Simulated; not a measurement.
This trial cell of B₃Ru₅ was written down by chemical analogy (P-6m2, No. 187). Its size is a guess.

```
CELL_PARAMETERS angstrom
2.80000 0.00000 0.00000
-1.40000 2.42487 0.00000
0.00000 0.00000 12.60000
ATOMIC_POSITIONS crystal
B 0.33333 0.66667 0.71900
B 0.33333 0.66667 0.50000
B 0.33333 0.66667 0.28100
Ru 0.00000 0.00000 0.82800
Ru 0.00000 0.00000 0.39100
Ru 0.00000 0.00000 0.60900
Ru 0.00000 0.00000 0.17200
Ru 0.33333 0.66667 0.00000
```

The calculation used DFT PBE, scalar-relativistic, plane waves, PAW. Cutoff 420 eV, Gaussian smearing, Γ-centred meshes. Cell and atoms relax first on a coarse mesh, the cell is then made exact in the group found at 0.06 to 0.08 Å, and last on a converged mesh; the steps can't lower the symmetry of their start. No spin polarisation.

A guess keeps its type if space group and coordination stay and the shape of the cell changes little (axis ratios within about 15 %, angles within 6°); the volume may change.

Question: Does this structure survive the relaxation?

Answer: It keeps its type. The symmetry stays P-6m2 (No. 187). The volume per atom grows by 4.0 %, from 10.7 to 11.1 Å³. The shortest distance goes from 2.12 Å (B–Ru) to 2.14 Å (B–Ru). The ratio c/a of the conventional cell changes by a factor of 1.01. Counting neighbours within 15 % of an atom's shortest distance, the start has B 6, Ru 3/6/12 and the end B 6, Ru 3/6/12.

The last run used a 12×12×4 mesh (in the run's order of axes) for its 8-atom cell and Gaussian smearing of 0.10 eV. A later test with randomly moved atoms came back to the same energy, though modes that don't fit the test's cell weren't probed.

In counts of neighbours, a slash parts the counts of unlike sites.

Wall-clock times with 8 atoms in the input, where recorded: PBE single point, 25 s; PBE cell relaxation (2 runs), 41 s to 1.9 min each. They ran on one thread of Intel Xeon at 2.7 GHz. Launch command: `dft run input.yaml --threads 1 --pin off --max-ram 2560MiB --backend cpu --events-out ev --progress --plain --runs-dir out`. This isn't a like-for-like benchmark. The hosts were shared with other jobs. The program was a development build.
